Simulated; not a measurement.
All numbers below come from DFT PBE, scalar-relativistic, plane waves, PAW. Settings: cutoff 420 eV, Γ-centred meshes spaced at most about 0.3 Å⁻¹, and about 0.25 Å⁻¹ or finer for metals (2π included), Gaussian smearing. No spin polarisation in the final relaxations.

All energies are static (0 K, no zero-point motion).

Two relaxed structures of GaSe2:

A.

```cif
data_structure
_symmetry_space_group_name_H-M 'Fd-3m:1'
_symmetry_Int_Tables_number 227
_cell_length_a 8.3095
_cell_length_b 8.3095
_cell_length_c 8.3095
_cell_angle_alpha 90.000
_cell_angle_beta 90.000
_cell_angle_gamma 90.000
_cell_volume 573.74
loop_
_atom_site_label
_atom_site_type_symbol
_atom_site_symmetry_multiplicity
_atom_site_Wyckoff_symbol
_atom_site_fract_x
_atom_site_fract_y
_atom_site_fract_z
_atom_site_occupancy
Ga1 Ga 8 b 0.00000 0.00000 0.50000 1
Se1 Se 16 c 0.12500 0.12500 0.12500 1
```

B.

```cif
data_structure
_symmetry_space_group_name_H-M 'Fm-3m'
_symmetry_Int_Tables_number 225
_cell_length_a 6.4999
_cell_length_b 6.4999
_cell_length_c 6.4999
_cell_angle_alpha 90.000
_cell_angle_beta 90.000
_cell_angle_gamma 90.000
_cell_volume 274.62
loop_
_atom_site_label
_atom_site_type_symbol
_atom_site_symmetry_multiplicity
_atom_site_Wyckoff_symbol
_atom_site_fract_x
_atom_site_fract_y
_atom_site_fract_z
_atom_site_occupancy
Ga1 Ga 4 a 0.00000 0.00000 0.00000 1
Se1 Se 8 c 0.25000 0.25000 0.75000 1
```

Problem. Which form is favoured at zero pressure, and by what margin per atom?

Solution. B is lower, by 117 meV/atom. A has space group Fd-3m (No. 227), 23.9 Å³/atom and no gap on its mesh; B has the fluorite type, space group Fm-3m (No. 225), 22.9 Å³/atom and no gap. Counting Se atoms around Ga (those within 1.25 times the shortest such distance or 1.15 times the sum of covalent radii, 1.27 where that leaves under three; the shortest distance is added where it exceeds 1.18 times the sum of covalent radii), A has Ga 12 from 3.4 Å and B has Ga 8. The denser one is the lower, and pressure would at first widen the difference. Even the lower one lies +0.17 eV/atom against the reference forms of the elements (uncorrected), so neither is stable at this level. In A, around Ga lie 12 Se at 3.44 Å and 4 Ga at 3.60 Å (long against covalent radii, as for large ions); around Se lie 6 Se at 2.94 Å and 6 Ga at 3.44 Å. In B, Ga is surrounded by 8 Se at 2.81 Å; Se is surrounded by 4 Ga at 2.81 Å and 6 Se at 3.25 Å. Both come from invented guesses. A third cell relaxed alike, in P-3m1, lies 0.37 eV/atom below the lower of the two.

In Fm-3m an odd number of electrons in the primitive cell allows no gap without spin; a larger cell or a magnetic state could open one. A magnetic state wasn't ruled out in cells without spin, among them Fd-3m, Fm-3m. Cells relaxed within their symmetry can be saddle points.

Timing: 3 of the runs behind this (PBE cell relaxation; inputs of 3 to 6 atoms) took 60 s to 13 min of wall time each, on one thread of Intel Xeon at 2.5 GHz (Skylake/Cascade Lake). Launch command: `dft run input.yaml --threads 1 --pin off --max-ram 2560MiB --backend cpu --events-out ev --progress --plain --runs-dir out`. The hosts were shared with other jobs. The program was a development build.
